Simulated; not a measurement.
Computed with DFT PBE, scalar-relativistic, plane waves, PAW. Settings: cutoff 420 eV, Γ-centred meshes spaced at most about 0.3 Å⁻¹, and about 0.25 Å⁻¹ or finer for metals (2π included), Gaussian smearing. No spin polarisation.

Temperature and zero-point effects are left out.

Compare these two cells of Ta3Ti, each relaxed at this level.

A.

```cif
data_structure
_symmetry_space_group_name_H-M 'Pm-3m'
_symmetry_Int_Tables_number 221
_cell_length_a 4.1905
_cell_length_b 4.1905
_cell_length_c 4.1905
_cell_angle_alpha 90.000
_cell_angle_beta 90.000
_cell_angle_gamma 90.000
_cell_volume 73.59
loop_
_atom_site_label
_atom_site_type_symbol
_atom_site_symmetry_multiplicity
_atom_site_Wyckoff_symbol
_atom_site_fract_x
_atom_site_fract_y
_atom_site_fract_z
_atom_site_occupancy
Ti1 Ti 1 a 0.00000 0.00000 0.00000 1
Ta1 Ta 3 c 0.50000 0.00000 0.50000 1
```

B.

```cif
data_structure
_symmetry_space_group_name_H-M 'Pm-3n'
_symmetry_Int_Tables_number 223
_cell_length_a 5.2619
_cell_length_b 5.2619
_cell_length_c 5.2619
_cell_angle_alpha 90.000
_cell_angle_beta 90.000
_cell_angle_gamma 90.000
_cell_volume 145.69
loop_
_atom_site_label
_atom_site_type_symbol
_atom_site_symmetry_multiplicity
_atom_site_Wyckoff_symbol
_atom_site_fract_x
_atom_site_fract_y
_atom_site_fract_z
_atom_site_occupancy
Ti1 Ti 2 a 0.00000 0.00000 0.00000 1
Ta1 Ta 6 c 0.00000 0.50000 0.25000 1
```

Question: Which form is favoured at zero pressure, and by what margin per atom?

Answer: B is lower, by 152 meV/atom. A has the Cu3Au (L1_2) type, space group Pm-3m (No. 221), 18.4 Å³/atom and no gap on its mesh; B has the A15 type, space group Pm-3n (No. 223), 18.2 Å³/atom and no gap. Counting all near atoms (those within 1.25 times the shortest distance at each site; a plus sign parts nearer from farther groups), A has Ta 12, Ti 12 and B has Ta 2+12, Ti 12. Even the lower one lies +0.03 eV/atom against the reference forms of the elements (uncorrected), so neither is stable at this level. Both come from invented guesses.

Spin–orbit coupling, which can matter for Ta, is left out. Cells relaxed within their symmetry can be saddle points.
